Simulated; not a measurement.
**SrTe: competing structure types**

Level of theory: DFT, PBEsol, scalar-relativistic, spin polarisation where moments were expected; plane waves to 420 eV with PAW datasets, Gaussian smearing of 0.05 eV.

3 relaxed cells of SrTe are compared, each from another structure type and at zero pressure. Energies are at 0 K and, with meshes that differ between cells, good to about 5 meV/atom.

Problem. Rank these starts by the energy of their relaxed cells, lowest first (meV/atom above the lowest).
A. rocksalt
B. PbO-type
C. WC-type

Solution. A (0), C (141), B (211).

```tsv
start	final group	ΔE (meV/atom)	V (Å³/atom)	gap (eV)	B0 (GPa)	unlike neighbours of Sr	their mean distance (Å)
rocksalt	Fm-3m	0	36.05	1.57	36	6	3.30
WC-type	P-6m2	141	36.60	1.72	34	6	3.33
PbO-type	Pm-3m	211	32.35	0.31	39	8	3.48
```

Unlike neighbours are counted within 20 % of the shortest unlike distance from the first Sr site.

The lowest is the rocksalt start (final group Fm-3m), 141 meV/atom under the WC-type start (final group P-6m2); for scale, kT at 300 K is 26 meV. The bonds lengthen as the coordination of Sr rises (3.32 Å with 6 neighbours, a mean of 2 cells, 3.48 Å with 8 neighbours), since the same electrons are shared among more bonds, and yet the volume falls (36.3, 32.3 Å³/atom), because higher coordination packs the atoms more densely. Some starts (PbO-type to CsCl-type) relaxed away from their type, so their rows describe the final cell.

Problem. Pressure favours denser forms. At roughly what pressure would one of these overtake the lowest?

Solution. The PbO-type start (final group Pm-3m, that is CsCl-type). Enthalpies E + PV meet where P = ΔE/ΔV = 0.211 eV / (36.05 − 32.35) Å³ × 160.2 GPa Å³/eV ≈ 9.1 GPa. This takes both volumes at zero pressure; it is 26 % of the lower form's bulk modulus, so compression changes it a good deal and the figure is a rough guide only. A structure not listed may step in earlier.

The candidates were built on structure types; other structures may lie lower still. The heavy elements are treated without spin–orbit coupling. The PAW datasets are PBE ones. The gaps are differences of one-electron levels.

All runs used the PAW datasets of the set soft_2.

Wall-clock times with 2 to 4 atoms in the input, where recorded: PBEsol single point (7 runs), 1.2 to 23 s each; PBEsol fixed-volume relaxation (8 runs), 7.8 to 13 s each. They ran on 4 threads (processor not recorded). This isn't a like-for-like benchmark. The program was a development build.
